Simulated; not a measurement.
# Calculated with an electronic-structure code: Ca₂Ga₂N₂F, single run

Input:

```yaml
crystal:
  lattice:
    - [3.740376, 0.016221, -0.122863]
    - [0.016221, 3.707516, 0.039771]
    - [-0.260113, 0.084198, 7.995249]
  atoms:
    - { symbol: Ga, position: [0.993245, 0.478176, 0.110924] }
    - { symbol: Ga, position: [0.535198, 0.972851, 0.917288] }
    - { symbol: Ca, position: [0.060709, 0.496874, 0.657493] }
    - { symbol: Ca, position: [0.526308, 0.986504, 0.354697] }
    - { symbol: "N", position: [0.995148, 0.473283, 0.342675] }
    - { symbol: "N", position: [0.500779, 0.94087, 0.687035] }
    - { symbol: F, position: [0.574712, 0.524171, 0.975803] }
kpoints:
  mp_grid: { grid: [5, 5, 3], shift: [0.0, 0.0, 0.0] }
magnetization:
  spin_polarized: true
scf:
  occupations: { method: tetrahedron }
  mixing: { algorithm: anderson, beta: 0.9 }
hamiltonian:
  pseudopotentials: { kind: paw }
  xc: pbe
total_charge: 1
basis:
  ecutwfc: 420
output:
  forces: true
  stress: true
  eigenvalues: true
  write_density: true
  write_potential: true
  elf: true
  volumetric_format: npy
```

Launch command:

```bash
dft run input.yaml --threads 1 --pin off --max-ram 2560MiB --backend cpu --events-out ev --progress --plain --runs-dir out
```

Origin of the cell: a cell with a point defect, so it need not be a known compound.

Output (shortened):

```
Warning: output.forces, output.stress, relax.cell or npt_langevin: where a Kohn–Sham band that disperses or a degenerate level is filled in part under the method tetrahedron, the forces or th […]
band count auto-derived: 39 (N_el = 62.0; filled up to band 31; 38 by the electrons, moments and atoms)
Pseudopotentials: kind: paw
Pseudopotential: Ga, paw, valence charge 13, recommended cutoff 420 eV (normal), Ga.paw
Pseudopotential: Ca, paw, valence charge 10, recommended cutoff 420 eV (normal), Ca.paw
Pseudopotential: N, paw, valence charge 5, recommended cutoff 420 eV (normal), N.paw
Pseudopotential: F, paw, valence charge 7, recommended cutoff 420 eV (normal), F.paw
Functional definition: PBE
  exchange = pbe_x(kappa = kappa, mu = beta*pi^2/3)
  correlation = pbe_c(beta = beta)
Crystal: 7 atoms, lattice volume = 110.741 Å³
Basis set: ecut = 420 eV, 2169 PW (Γ), exchange–correlation on 54×50×108 points (8 copies of the dense FFT grid, shifted against one another)
[… 12 lines left out …]
Initial density: superposition of atomic densities (chi_scale 0.1, normalization cell, long waves 21 % of neutral atoms scaled as one to the charged cell's electrons (reshape's long-wave potential 1.21 eV rms, cloud 2.47 Å wide))
Functional: x = pbe(κ = 0.804, μ = 0.219515), c = pbe(β = 0.066725)
SCF iter   1: F=—  HF=-12810.433894 eV  Δρ=1.54e-1  dr2=2.16e2  dr2_m=0.00e0  M=0.000 μB ∫|m|=0.000 μB
SCF iter   2: F=—  HF=-12811.294013 eV  Δρ=1.71e-1  dr2=6.77e1  dr2_m=0.00e0  M=0.000 μB ∫|m|=0.000 μB  defer=85  κ⁻¹=1.0e0(r=1)
SCF iter   3: F=—  HF=-12786.773083 eV  Δρ=2.62e-2  dr2=5.85e0  dr2_m=0.00e0  M=0.000 μB ∫|m|=0.000 μB  defer=90  κ⁻¹=1.6e-1(r=2)
SCF iter   4: F=—  HF=-12786.002030 eV  Δρ=1.67e-2  dr2=1.58e0  dr2_m=0.00e0  M=0.000 μB ∫|m|=0.000 μB  defer=99  κ⁻¹=1.3e-2(r=3)
SCF iter   5: F=—  HF=-12783.894753 eV  Δρ=2.88e-2  dr2=1.93e0  dr2_m=5.32e-1  M=2.436 μB ∫|m|=2.459 μB  defer=98
SCF iter   6: F=—  HF=-12785.428662 eV  Δρ=1.83e-2  dr2=5.19e-1  dr2_m=2.63e-1  M=0.417 μB ∫|m|=0.603 μB  defer=100
SCF iter   7: F=—  HF=-12785.697890 eV  Δρ=8.78e-3  dr2=3.14e-1  dr2_m=1.69e-2  M=0.044 μB ∫|m|=0.180 μB  defer=194  κ⁻¹=1.0e0(r=1)
SCF iter   8: F=—  HF=-12785.626618 eV  Δρ=5.06e-3  dr2=1.71e-1  dr2_m=3.27e-3  M=0.008 μB ∫|m|=0.085 μB  defer=191  κ⁻¹=7.6e-1(r=2)
SCF iter   9: F=—  HF=-12785.573737 eV  Δρ=1.63e-3  dr2=3.57e-2  dr2_m=4.13e-4  M=-0.004 μB ∫|m|=0.017 μB  defer=198  κ⁻¹=5.5e-2(r=3)
SCF iter  10: F=—  HF=-12785.587364 eV  Δρ=2.10e-3  dr2=3.08e-2  dr2_m=0.00e0  M=0.000 μB ∫|m|=0.000 μB
SCF iter  11: F=—  HF=-12785.577581 eV  Δρ=3.00e-3  dr2=5.99e-2  dr2_m=0.00e0  M=0.000 μB ∫|m|=0.000 μB  defer=100  κ⁻¹=1.0e0(r=1)
SCF iter  12: F=—  HF=-12785.572684 eV  Δρ=2.41e-4  dr2=9.56e-4  dr2_m=0.00e0  M=0.000 μB ∫|m|=0.000 μB  defer=100  κ⁻¹=1.6e-2(r=2)
SCF iter  13: F=—  HF=-12785.572839 eV  Δρ=1.83e-4  dr2=5.35e-4  dr2_m=0.00e0  M=0.000 μB ∫|m|=0.000 μB  defer=100  κ⁻¹=2.4e-3(r=3)
SCF iter  14: F=—  HF=-12785.573937 eV  Δρ=1.58e-4  dr2=2.14e-4  dr2_m=0.00e0  M=0.000 μB ∫|m|=0.000 μB  defer=100  κ⁻¹=9.7e-4(r=4)
SCF iter  15: F=—  HF=-12785.574110 eV  Δρ=7.82e-5  dr2=3.56e-5  dr2_m=0.00e0  M=0.000 μB ∫|m|=0.000 μB  defer=100  κ⁻¹=9.5e-5(r=5)
SCF iter  16: F=—  HF=-12785.573993 eV  Δρ=3.86e-5  dr2=1.22e-5  dr2_m=0.00e0  M=0.000 μB ∫|m|=0.000 μB  defer=100  κ⁻¹=3.0e-5(r=6)
SCF iter  17: F=—  HF=-12785.573873 eV  Δρ=1.65e-5  dr2=3.50e-6  dr2_m=0.00e0  M=0.000 μB ∫|m|=0.000 μB  defer=100  κ⁻¹=8.8e-7(r=7)
SCF iter  18: F=—  HF=-12785.573770 eV  Δρ=6.48e-6  dr2=2.67e-7  dr2_m=0.00e0  M=0.000 μB ∫|m|=0.000 μB  defer=100  κ⁻¹=3.8e-7(r=7)
SCF iter  19: F=-12785.573753 eV  HF=-12785.573753 eV  Δρ=3.39e-6  dr2=7.69e-8  dr2_m=0.00e0  M=0.000 μB ∫|m|=0.000 μB  κ⁻¹=3.6e-5(r=7)
SCF iter  20: F=-12785.573738 eV  HF=-12785.573738 eV  Δρ=7.83e-7  dr2=5.12e-9  dr2_m=0.00e0  M=0.000 μB ∫|m|=0.000 μB  κ⁻¹=8.4e-6(r=7)
SCF iter  21: F=-12785.573739 eV  HF=-12785.573739 eV  Δρ=3.32e-7  dr2=6.05e-10  dr2_m=0.00e0  M=0.000 μB ∫|m|=0.000 μB
SCF 1 converged in 21 iterations: F = -12785.573739 eV  dr2 = 6.05e-10
this state was not tested for a lower state beside it, because cold or Methfessel-Paxton smearing, or corrected tetrahedra, fill the levels in a way that the test cannot read (fill_not_monotonic; see scf.lower_state_search)
SCF converged after 21 iterations
an eigenvalue changed by more than its tolerance at an iteration that met the thresholds in force, so the SCF went on 2 times: the last check found none over its tolerance
Magnetization: 0.0000 μB (31.0000 up, 31.0000 down)
Absolute magnetization: 0.0000 μB (∫|ρ↑−ρ↓|)
Spin contamination: 0.0000 ħ² per cell (⟨S²⟩ above its minimum at these occupations)
Per-site moments (μB) at R_I (Å): [(0.0, 0.762590), (0.0, 0.709998), (0.0, 0.966451), (0.0, 1.044612), (0.0, 0.764463), (0.0, 0.760852), (0.0, 0.709998)]
Free energy (F): -12785.573739 eV
Harris-Foulkes:  -12785.573739 eV  (|F-HF|=8.91e-10)
Internal energy: -12785.573739 eV  (E = F + TS)
E sigma→0 (E₀):  -12785.573739 eV
Fermi energy:    8.004971 eV
--- Per-component energies (eV) ---
  E_band       = -381.526878
  E_kinetic    = 1241.505395
  E_local      = -6888.161171  (includes V_loc(G=0)·N_el)
  E_nonlocal   = 1143.846386
  E_hartree    = 2941.406310
  E_xc         = -603.914326
  E_vxc        = -702.049484  (∫ρ·V_xc dr)
  E_paw        = -6151.044350  (= ΣΔE_a)
  E_vpaw       = -1059.483027  (= ΣTr[D̂ρ^β])
  E_aug_tail   = 0.001944  (compensation charges beyond the density's cutoff)
  E_ewald      = -4469.213927
  E_smearing   = -0.000000  (= −TS)
  E_deformation_potential = 16.066699  (in the stress; not in F)
  Σ components = -12785.573739   (vs F -12785.573739, Δ=0.00e0)
--- Forces (eV/Å), atoms counted from 1 ---
  atom   1  Ga     2.130871    -0.825196     2.969009
  atom   2  Ga    -0.843654     3.956809    -3.143672
  atom   3  Ca    -0.448066    -0.457524    -0.602889
  atom   4  Ca    -0.258159    -0.043543     1.092666
  atom   5  N      0.067840     0.203287    -0.750225
  atom   6  N      0.401701     0.692786    -0.077309
  atom   7  F     -1.050535    -3.526624     0.512421
  max |Σ_I F_I| component: 4.27e-6 eV/Å
--- Stress (GPa, compression-positive) ---
       11.175884      -0.340683       5.002691
       -0.340683      23.370352      -4.947448
        5.002691      -4.947448       8.609267
  P = ⅓ Tr σ = 14.3852 GPa (143.852 kbar)
```

Caveats: charged cell with a uniform background, whose pressure depends on convention; forces and stress under tetrahedra may miss the slope of the energy; spin is on but no moment was typed; the k mesh is coarse if the cell is a metal.

Time: 28 s of wall time on 1 CPU thread(s) of a shared host, from the program's own first density.
